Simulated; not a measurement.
# Cd: forces and stress of a distorted cell

This is elemental Cd built from the bcc lattice (two-atom cell) and then distorted, one atom being moved towards a neighbour.

Computed with DFT, PBE, all-electron PAW datasets generated for the cell (no frozen core), scalar-relativistic valence, Dirac core shells, point nucleus (development build). k-points 2×2×2 (half-step shift), Fermi–Dirac smearing of 0.15 eV. The mesh is coarse, so the numbers hold for this sampling and aren't converged over the zone. In metals such a mesh can move stress, forces and moments by their own size. The run is spin-unpolarised. Labels count atoms in the order given.

Lattice in Å, fractional positions:
```yaml
crystal:
  lattice:
    - [4.51681, -0.02403, -0.00237]
    - [-0.02403, 4.87889, -0.08553]
    - [-0.00237, -0.08553, 4.64636]
  atoms:
    - { symbol: Cd, position: [0.92977, 0.28221, 0.82081] }
    - { symbol: Cd, position: [0.30373, 0.61258, 0.15196] }
```

Q: What forces and pressure does this calculation give?

A: 
```
atom  Fx (eV/Å)  Fy (eV/Å)  Fz (eV/Å)
 Cd1     -0.622     -0.801     -0.654
 Cd2      0.622      0.801      0.654
```

Stress xx yy zz yz xz xy in GPa, positive in compression: 2.12 2.57 1.60 1.32 1.12 1.33.

- Pressure: 2.10 GPa
- Largest force: 1.207 eV/Å
